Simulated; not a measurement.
**A plane-wave run on Be5Au**

The input, for the program (plane waves, PAW):

```yaml
crystal:
  lattice:
    - [0.0093213, 3.06436049, 3.03658229]
    - [2.93581423, 0.01161409, 3.0342895]
    - [2.91602177, 3.04227524, 0.03140655]
  atoms:
    - { symbol: Be, position: [0.604409, 0.66716, 0.607297] }
    - { symbol: Be, position: [0.142468, 0.602846, 0.623068] }
    - { symbol: Be, position: [0.621375, 0.640618, 0.12126] }
    - { symbol: Be, position: [0.632329, 0.111761, 0.636284] }
    - { symbol: Au, position: [0.007331, 0.986453, 0.004403] }
    - { symbol: Be, position: [0.228363, 0.256418, 0.24463] }
kpoints:
  mp_grid: { grid: [5, 5, 5], shift: [0.5, 0.5, 0.0] }
magnetization:
  spin_polarized: false
scf:
  occupations: { method: cold, width: 0.148 }
  lower_state_search: "off"
  max_iter: 200
hamiltonian:
  pseudopotentials: { kind: paw }
  xc: pbe
basis:
  ecutwfc: 420
  fft_grid_basis: typed
output:
  forces: true
  stress: true
  eigenvalues: true
  bader: true
  populations: true
  elf: true
  write_potential: true
  volumetric_format: npy
  dos:
    e_range: [-12, 8]
    de: 0.05
    projected: { site_lists: { Au: [Au], Be: [Be] } }
checkpoint:
  read: saved_state
```

The saved state is an earlier solution for the same cell, perhaps on another mesh. 

Excerpt of what it printed:

```
SCF iter   1: F=—  Δρ=6.71e-4  dr2=2.38e-4
SCF iter   2: F=—  S|Δr|=    0.00e0  Δρ=3.65e-4  dr2=7.74e-5
SCF iter   3: F=—  S|Δr|=    0.00e0  Δρ=7.62e-5  dr2=5.96e-6
SCF iter   4: F=-13613.3087 eV  S|Δr|=    0.00e0  Δρ=2.45e-5  dr2=9.86e-8
Free energy (F): -13613.3087 eV
Harris-Foulkes:  -13613.3087 eV  (|F-HF|=1.34e-7)
Internal energy: -13613.3054 eV  (E = F + TS)
E sigma→0 (E₀):  -13613.3076 eV
Entropy (-TS):   -0.0033 eV (-0.542 meV/atom)
Fermi energy:    13.6337 eV
--- Forces (eV/Å), atoms counted from 1 ---
  atom   1  Be    -0.8910     0.7329    -0.6236
  atom   2  Be     0.5544    -0.5355    -0.3423
  atom   3  Be    -0.4837     0.3574    -0.3862
  atom   4  Be     0.4942    -0.3536     1.0564
  atom   5  Au     0.3963    -0.4739     0.2293
  atom   6  Be    -0.0702     0.2727     0.0663
--- Stress (GPa, compression-positive) ---
       17.4613       0.7658      -2.2177
        0.7658       5.7460      -0.8249
       -2.2177      -0.8249       9.8998
  P = ⅓ Tr σ = 11.0357 GPa (110.357 kbar)
```

Origin: a known structure type with other elements, at an estimated volume, so it need not be a known compound. Caveats: the k mesh is coarse if the cell is a metal.

Run time: the run behind this (6 atoms in its input) took 2.5 min of wall time on one thread (processor not recorded). The program was a development build.
